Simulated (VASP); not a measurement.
# Ti2Se3 (P4/mmm) in VASP: a series of runs

One crystal, Ti2Se3, is run at these levels: PBE; tasks: relaxation of cell and atoms.

Program: VASP 6.6.1. These are calculated values, not measurements. Logs are shortened: lines on timing, memory, paths and dates and some standing lists are left out, and cuts for length are marked.

## Step 1: The crystal as given

It takes space group P4/mmm (No. 123, tetragonal). Conventional cell: a = 4.234 Å, b = 4.234 Å, c = 7.144 Å, α = 90.00°, β = 90.00°, γ = 90.00°. Ti (site symmetry 4/mmm) is surrounded by 2 Se at 2.23 Å. Around Ti (site symmetry 4/mmm) lie 4 Ti at 2.99 Å. Se (site symmetry 4mm) is surrounded by 1 Ti at 2.23 Å. Se (site symmetry 4/mmm) is surrounded by 8 Se at 3.28 Å and 2 Ti at 3.57 Å.

The cell was built by a generator and needn't be a form met in nature.

## Step 2: Relaxation of cell and atoms, PBE

Contents of INCAR:

```
ALGO = Fast ; EDIFF = 1E-4
EDIFFG = -0.08 ; ENCUT = 520
GGA = PE ; IBRION = 2
ISIF = 3 ; ISMEAR = 0
LASPH = True ; LCHARG = False
LREAL = False ; LWAVE = False
NELM = 60 ; NSW = 24
PREC = Normal ; SIGMA = 0.15
```

Contents of KPOINTS:

```
k-points
0
Gamma
  3 3 2
```

Contents of POSCAR:

```
Ti2Se3
1.0
    4.2342565600      0.0000000000      0.0000000000
    0.0000000000      4.2342565600      0.0000000000
    0.0000000000      0.0000000000      7.1443109000
Ti Se
2 3
Direct
    0.5000000000      0.5000000000      0.5000000000
    0.0000000000      0.0000000000      0.5000000000
    0.5000000000      0.5000000000      0.1875497200
    0.5000000000      0.5000000000      0.8124502800
    0.0000000000      0.0000000000      0.0000000000
```

Potentials or basis: VASP PAW PBE potentials, release 64 (Ti_sv, Se).

The run is started by

```
$ cat potpaw_PBE.64/Ti_sv/POTCAR potpaw_PBE.64/Se/POTCAR > POTCAR
$ mpirun -np 1 vasp_std > vasp.out
```

OUTCAR:

```text
EDIFF = 1E-4
   EDIFFG = -0.08
   ENCUT = 520
   GGA = PE
   IBRION = 2
   ISIF = 3
   ISMEAR = 0
   LASPH = True
   LREAL = False
   NELM = 60
   NSW = 24
   PREC = Normal

 ion  position               nearest neighbor table
   1  0.500  0.500  0.500-   3 2.23   4 2.23
   2  0.000  0.000  0.500-
   3  0.500  0.500  0.188-   1 2.23   4 2.68
   4  0.500  0.500  0.812-   1 2.23   3 2.68
   5  0.000  0.000  0.000-

  LATTYP: Found a simple tetragonal cell.
 ALAT       =     4.2342565600
 C/A-ratio  =     1.6872645289

  Lattice vectors:

 A1 = (   4.2342565600,   0.0000000000,   0.0000000000)
 A2 = (   0.0000000000,   4.2342565600,   0.0000000000)
 A3 = (   0.0000000000,   0.0000000000,   7.1443109000)

Analysis of symmetry for initial positions (statically):
=====================================================================
 Subroutine PRICEL returns:
 Original cell was already a primitive cell.

 Routine SETGRP: Setting up the symmetry group for a
 simple tetragonal supercell.

 Subroutine GETGRP returns: Found 16 space group operations
 (whereof 16 operations were pure point group operations)
 out of a pool of 16 trial point group operations.

The static configuration has the point symmetry D_4h.

Analysis of symmetry for dynamics (positions and initial velocities):
=====================================================================
 Subroutine PRICEL returns:
 Original cell was already a primitive cell.

 Routine SETGRP: Setting up the symmetry group for a
 simple tetragonal supercell.

 Subroutine GETGRP returns: Found 16 space group operations
 (whereof 16 operations were pure point group operations)
 out of a pool of 16 trial point group operations.

The dynamic configuration has the point symmetry D_4h.

 Subroutine INISYM returns: Found 16 space group operations
 (whereof 16 operations are pure point group operations),
 and found     1 'primitive' translations

----------------------------------------------------------------------------------------

                                     Primitive cell

  volume of cell :     128.0898

  direct lattice vectors                    reciprocal lattice vectors
     4.234256560  0.000000000  0.000000000     0.236168968  0.000000000  0.000000000
     0.000000000  4.234256560  0.000000000     0.000000000  0.236168968  0.000000000
     0.000000000  0.000000000  7.144310900     0.000000000  0.000000000  0.139971512

  length of vectors
     4.234256560  4.234256560  7.144310900     0.236168968  0.236168968  0.139971512
[... 55 lines left out ...]
   ions per type =               2   3
   NGX,Y,Z   is equivalent  to a cutoff of   9.42,  9.42,  9.31 a.u.
   NGXF,Y,Z  is equivalent  to a cutoff of  18.85, 18.85, 18.62 a.u.
 SYSTEM =  unknown system
   PREC   = normal    normal or accurate (medium, high low for compatibility)
   ISTART =      0    job   : 0-new  1-cont  2-samecut
   ICHARG =      2    charge: 1-file 2-atom 10-const
   ISPIN  =      1    spin polarized calculation?
   LNONCOLLINEAR =      F non collinear calculations
   LSORBIT =      F    spin-orbit coupling
   LASPH  =      T    aspherical Exc in radial PAW
   ENCUT  =  520.0 eV  38.22 Ry    6.18 a.u.   7.87  7.87 13.28*2*pi/ulx,y,z
   NELM   =     60;   NELMIN=  2; NELMDL= -5     # of ELM steps
   EDIFF  = 0.1E-03   stopping-criterion for ELM
   LREAL  =      F    real-space projection
   EDIFFG = -.8E-01   stopping-criterion for IOM
   NSW    =     24    number of steps for IOM
   IBRION =      2    ionic relax: 0-MD 1-quasi-New 2-CG
   NFREE  =      1    steps in history (QN), initial steepest desc. (CG)
   ISIF   =      3    stress and relaxation
   ISYM   =      2    0-nonsym 1-usesym 2-fastsym
   POTIM  = 0.5000    time-step for ionic-motion
   TEBEG  =    0.0;   TEEND  =   0.0 temperature during run
   PSTRESS=    0.0 pullay stress
   NELECT =      42.0000    total number of electrons
   NUPDOWN=      -1.0000    fix difference up-down
   EMIN   =  10.00;   EMAX   =-10.00  energy-range for DOS
   EFERMI =   0.00;   METHOD = LEGACY
   ISMEAR =     0;   SIGMA  =   0.15  broadening in eV -4-tet -1-fermi 0-gaus
   EFERMI_NEDOS =   21; number of points for ismear=-14 and -15
   IALGO  =     68    algorithm
   IMIX   =      4    mixing-type and parameters
     AMIX     =   0.40;   BMIX     =  1.00
     AMIX_MAG =   1.60;   BMIX_MAG =  1.00
  volume/ion in A,a.u.               =      25.62       172.88
  Fermi-wavevector in a.u.,A,eV,Ry     =   1.128894  2.133300 17.339277  1.274401
  Thomas-Fermi vector in A             =   2.265585
   LORBIT       =      0    0 simple, 1 ext, 2 COOP (PROOUT), +10 PAW based schemes
   GGA     = PE    functional components
   LHFCALC =     F    Hartree Fock is set to
   AEXX    =    0.0000 exact exchange contribution
   IVDW    =     0    specifies the selected vdW correction
   LEPSILON=     F    determine dielectric tensor
   LRPA    =     F    only Hartree local field effects (RPA)
 conjugate gradient relaxation of ions
 non-spin polarized calculation
 RMM-DIIS sequential band-by-band and
 Gauss-broadening in eV      SIGMA  =   0.15
  energy-cutoff  :      520.00
  volume of cell :      128.09
 maximum number of plane-waves:      3464
   NGX = 15   NGY = 15   NGZ = 27

--------------------------------------- Ionic step        1  -------------------------------------------

 number of electron      41.9999876 magnetization

 Free energy of the ion-electron system (eV)
  ---------------------------------------------------
  ext. energy  EPLUGINS =         0.00000000
  ---------------------------------------------------
  free energy    TOTEN  =       -23.09746397 eV

  energy without entropy =      -23.01154325  energy(sigma->0) =      -23.05450361

 E-fermi :   3.5449     XC(G=0):  -9.4196

 val. band max:        3.5429588401   @ k =   0.3333   0.0000   0.0000
 cond. band min:       3.5508886431   @ k =   0.0000   0.0000   0.5000
 fundamental gap:      0.0079298031
 Fermi energy:         3.5448984481
[... 451 lines left out ...]
  FREE ENERGIE OF THE ION-ELECTRON SYSTEM (eV)
  ---------------------------------------------------
  free  energy   TOTEN  =       -23.7541878401 eV

  energy  without entropy=      -23.6873244990  energy(sigma->0) =      -23.72075617

[... ionic steps 4 to 8 ...]

--------------------------------------- Ionic step        9  -------------------------------------------

 number of electron      42.0000038 magnetization

------------------------ aborting loop because EDIFF is reached ----------------------------------------
[... 73 lines left out ...]
--------------------------------------- Ionic step       11  -------------------------------------------

 number of electron      42.0000022 magnetization

 Free energy of the ion-electron system (eV)
  ---------------------------------------------------
  ext. energy  EPLUGINS =         0.00000000
  ---------------------------------------------------
  free energy    TOTEN  =       -24.07677866 eV

  energy without entropy =      -23.98853596  energy(sigma->0) =      -24.03265731

 E-fermi :   4.6745     XC(G=0): -10.0830

 val. band max:        4.5957621502   @ k =   0.0000   0.0000   0.5000
 cond. band min:       4.6991701630   @ k =   0.3333   0.0000   0.0000
 fundamental gap:      0.1034080127
 Fermi energy:         4.6744638166
[... 198 lines left out ...]
  FREE ENERGIE OF THE ION-ELECTRON SYSTEM (eV)
  ---------------------------------------------------
  free  energy   TOTEN  =       -24.0767786592 eV

  energy  without entropy=      -23.9885359586  energy(sigma->0) =      -24.03265731

 reached required accuracy - stopping structural energy minimisation
```

OSZICAR:

```text
N       E                     dE             d eps       ncg     rms          rms(c)
DAV:   1     0.427802724334E+03    0.42780E+03   -0.20348E+04   300   0.167E+03
DAV:   2     0.363575047488E+02   -0.39145E+03   -0.38839E+03   302   0.458E+02
DAV:   3    -0.215324081927E+02   -0.57890E+02   -0.57063E+02   523   0.141E+02
[... 179 lines left out ...]
RMM:   6    -0.240758494344E+02   -0.10488E-02   -0.10092E-02   414   0.474E-01    0.107E-01
RMM:   7    -0.240763098447E+02   -0.46041E-03   -0.39356E-03   346   0.308E-01    0.751E-02
RMM:   8    -0.240765399635E+02   -0.23012E-03   -0.22662E-03   298   0.196E-01    0.767E-02
RMM:   9    -0.240767043060E+02   -0.16434E-03   -0.12616E-03   278   0.184E-01    0.319E-02
RMM:  10    -0.240767786592E+02   -0.74353E-04   -0.98785E-04   255   0.128E-01
  11 F= -.24076779E+02 E0= -.24032657E+02  d E =-.358464E-02
```

CONTCAR:

```text
Ti2Se3
   1.00000000000000
     3.7287462123825628    0.0000000000000000    0.0000000000000000
     0.0000000000000000    3.7287462123825628   -0.0000000000000000
     0.0000000000000000    0.0000000000000000    7.9665369374873478
  Ti              Se
     2     3
Direct
     0.5000000000000000    0.5000000000000000    0.5000000000000000
     0.0000000000000000    1.0000000000000000    0.5000000000000000
     0.5000000000000000    0.5000000000000000    0.2059993279028940
     0.5000000000000000    0.5000000000000000    0.7940006720971059
     0.0000000000000000    1.0000000000000000    0.0000000000000000

  0.00000000E+00  0.00000000E+00  0.00000000E+00
  0.00000000E+00  0.00000000E+00  0.00000000E+00
  0.00000000E+00  0.00000000E+00  0.00000000E+00
  0.00000000E+00  0.00000000E+00  0.00000000E+00
  0.00000000E+00  0.00000000E+00  0.00000000E+00
```

Wall time 1.9 min (1 thread of Intel Xeon Platinum 8488C (Sapphire Rapids), shared host); peak memory 0.17 GiB.

What came out:

- Free energy: -24.0768 eV
- Relaxed volume: 22.15 Å³/atom
- Relaxed cell: a = 3.729 Å, b = 3.729 Å, c = 7.967 Å, α = 90.00°, β = 90.00°, γ = 90.00°
- Space group after relaxing (to 0.05 Å): P4/mmm (No. 123)
- Energy gained by relaxing: 195.9 meV/atom
- Ionic steps: 11
- Pressure after relaxing: 0.1 GPa
- Largest force after relaxing: 0.073 eV/Å
- Band gap on the k mesh: none (metal or under the smearing width)

Forces in eV/Å, atoms in the order of the input:
```
Ti   0.000  0.000  0.000
Ti   0.000  0.000  0.000
Se   0.000  0.000  0.073
Se   0.000  0.000 -0.073
Se   0.000  0.000  0.000
```

Stress tensor (GPa, compression positive):
```
 0.40  0.00  0.00
 0.00  0.40  0.00
 0.00  0.00 -0.47
```

The path:
```
step  energy change (eV)  largest force (eV/Å)  pressure (GPa)  volume (Å³)
   1              0.0000                0.6513           -3.20       128.09
   2             -0.4972                0.8827           -2.82       118.62
   3             -0.6567                1.7066           -1.29       111.73
   4             -0.8335                0.7374            2.72       104.09
   5             -0.8355                0.7960            2.86       104.41
   6             -0.9507                0.2121            0.66       109.03
   7             -0.9669                0.0225            0.09       111.34
   8             -0.9674                0.0742           -0.05       112.00
   9             -0.9738                0.2341           -0.91       112.84
  10             -0.9757                0.1410           -0.87       112.58
  11             -0.9793                0.0727            0.11       110.76
```

Final structure:
```xyz
5
Lattice="3.7287 0.0000 0.0000 0.0000 3.7287 0.0000 0.0000 0.0000 7.9665" Properties=species:S:1:pos:R:3 pbc="T T T"
Ti    1.8644    1.8644    3.9833
Ti    0.0000    3.7287    3.9833
Se    1.8644    1.8644    1.6411
Se    1.8644    1.8644    6.3254
Se    0.0000    3.7287    0.0000
```

Levels at points of the mesh, in eV from the Fermi level:
| k point | band 17 | band 18 | band 19 | band 20 | band 21 | band 22 | band 23 | band 24 | band 25 |
| --- | --- | --- | --- | --- | --- | --- | --- | --- | --- |
| (0.00, 0.00, 0.00) | -2.09 | -1.49 | -1.49 | -1.08 | -0.32 | 1.04 | 1.31 | 1.46 | 1.46 |
| (0.00, 0.00, 0.50) | -2.09 | -1.08 | -0.63 | -0.63 | -0.59 | -0.08 | -0.08 | 1.94 | 1.94 |

Caveat: the k mesh is coarse (spacing up to 0.49 Å⁻¹), so the values aren't converged; the relaxation stopped at a loose force limit of 0.08 eV/Å, so its end isn't a converged minimum.

## Step 3: Relaxation of cell and atoms, PBE

This run uses another cell than the first one, of 25.93 Å³/atom, 1.012 times its volume.

INCAR is that of step 2.

Contents of KPOINTS:

```
k-points
0
Gamma
  3 3 3
```

Contents of POSCAR:

```
Ti2Se3
1.0
    4.8313616400      0.0000000000      0.0000000000
    0.0000000000      4.8313616400      0.0000000000
    0.0000000000      0.0000000000      5.5537589200
Ti Se
2 3
Direct
    0.5000000000      0.5000000000      0.7822617900
    0.5000000000      0.5000000000      0.2177382100
    0.0000000000      0.0000000000      0.5000000000
    0.0000000000      0.5000000000      0.0000000000
    0.5000000000      0.0000000000      0.0000000000
```

Potentials or basis: VASP PAW PBE potentials, release 64 (Ti_sv, Se).

The run is started by

```
$ cat potpaw_PBE.64/Ti_sv/POTCAR potpaw_PBE.64/Se/POTCAR > POTCAR
$ mpirun -np 1 vasp_std > vasp.out
```

Wall time 4 min (1 thread of Intel Xeon Platinum 8488C (Sapphire Rapids), shared host); peak memory 0.18 GiB.

It converged, with:

```
Free energy                            : -27.9295 eV
Relaxed volume                         : 19.59 Å³/atom
Relaxed cell                           : a = 3.987 Å, b = 3.987 Å, c = 6.162 Å, α = 90.00°, β = 90.00°, γ = 90.00°
Space group after relaxing (to 0.05 Å) : P4/mmm (No. 123)
Energy gained by relaxing              : 339.1 meV/atom
Ionic steps                            : 20
Pressure after relaxing                : -0.3 GPa
Largest force after relaxing           : 0.037 eV/Å
Band gap on the k mesh                 : none (metal or under the smearing width)
```

Forces on the atoms (eV/Å):
```
Ti   0.000  0.000  0.037
Ti   0.000  0.000 -0.037
Se   0.000  0.000  0.000
Se   0.000  0.000  0.000
Se   0.000  0.000  0.000
```

Step by step:
| step | energy change (eV) | largest force (eV/Å) | pressure (GPa) | volume (Å³) |
| --- | --- | --- | --- | --- |
| 1 | 0.0000 | 0.1567 | -7.08 | 129.64 |
| 2 | -0.7875 | 1.7838 | 1.60 | 109.15 |
| 3 | -0.7926 | 1.9193 | 2.43 | 107.86 |
| 4 | -1.2558 | 0.9322 | 2.07 | 103.00 |
| 5 | -1.4597 | 0.7346 | 3.21 | 98.84 |
| 6 | -1.4696 | 0.7191 | 3.70 | 97.27 |
| 7 | -1.5052 | 0.1986 | -3.46 | 105.35 |
| 8 | -1.5393 | 0.4174 | -0.79 | 101.92 |
| 9 | -1.5659 | 0.4211 | -0.84 | 101.27 |
| 10 | -1.6130 | 0.1423 | -0.59 | 99.34 |
| 11 | -1.6268 | 0.0742 | -0.31 | 98.72 |
| 12 | -1.6423 | 0.3617 | 0.68 | 96.87 |
| 13 | -1.6712 | 0.4694 | 0.78 | 96.64 |
| 14 | -1.6777 | 0.4980 | 0.75 | 96.52 |
| 15 | -1.6756 | 0.5703 | 0.82 | 96.28 |
| 16 | -1.6790 | 0.3953 | 0.83 | 96.45 |
| 17 | -1.6787 | 0.5259 | 0.74 | 96.37 |
| 18 | -1.6792 | 0.4410 | 0.79 | 96.42 |
| 19 | -1.6912 | 0.2571 | 0.32 | 97.12 |
| 20 | -1.6953 | 0.0372 | -0.28 | 97.96 |

Final structure:
```
Ti Se
1.0
     3.98720    0.00000    0.00000
     0.00000    3.98720    0.00000
     0.00000    0.00000    6.16217
Ti Se
2 3
Cartesian
  1.9936 1.9936 4.3880
  1.9936 1.9936 1.7741
  0.0000 0.0000 3.0811
  0.0000 1.9936 0.0000
  1.9936 0.0000 0.0000
```

Levels at points of the mesh, in eV from the Fermi level:
| k point | band 16 | band 17 | band 18 | band 19 | band 20 | band 21 | band 22 | band 23 | band 24 | band 25 |
| --- | --- | --- | --- | --- | --- | --- | --- | --- | --- | --- |
| (0.00, 0.00, 0.00) | -2.77 | -2.77 | -1.55 | -1.36 | -0.53 | 0.01 | 0.45 | 0.45 | 0.59 | 0.61 |

Caveat: the k mesh is coarse (spacing up to 0.43 Å⁻¹), so the values aren't converged; the volume moved by over 15 % at a fixed basis, so the end points are rough; the relaxation stopped at a loose force limit of 0.08 eV/Å, so its end isn't a converged minimum.
